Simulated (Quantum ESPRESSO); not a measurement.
## HfGe: Wannier functions under several settings

```
Hf Ge
1.0
     3.59577    0.00000    0.00000
     0.00000    3.59577    0.00000
     0.00000    0.00000    3.59577
Hf Ge
1 1
Direct
  0.00000 0.00000 0.00000
  0.50000 0.50000 0.50000
```

The cell was built by a generator and needn't be a form met in nature.

All runs used Quantum ESPRESSO 7.5; potentials GBRV 1.5 PBEsol; k mesh 6 × 6 × 6; given cell; no spin polarisation; cutoff 612 eV; occupations fermi-dirac, width 0.05 eV.

| level | start | Wannier mesh | spread a function (Å²) | RMS miss of the bands (meV) |
| --- | --- | --- | --- | --- |
| PBEsol | atomic projections with disentanglement | 4 × 4 × 4 | 1.54 | 21 |
| PBEsol | atomic projections with disentanglement, not minimised | 4 × 4 × 4 | 1.99 | 46 |
| PBEsol | SCDM with an erfc weight | 4 × 4 × 4 | ? | ? |

Question: What stands in the row left open?

Answer: Spread a function 3.29 Å²; RMS miss of the bands 75 meV.

Caveats: the Wannier minimisation didn't converge (some runs).

Timing: 3 timed runs behind this (inputs of 2 atoms) took 78 s to 1.7 min of wall time each, on one thread of Arm Neoverse V2. The hosts were shared with other jobs, which can slow a run.
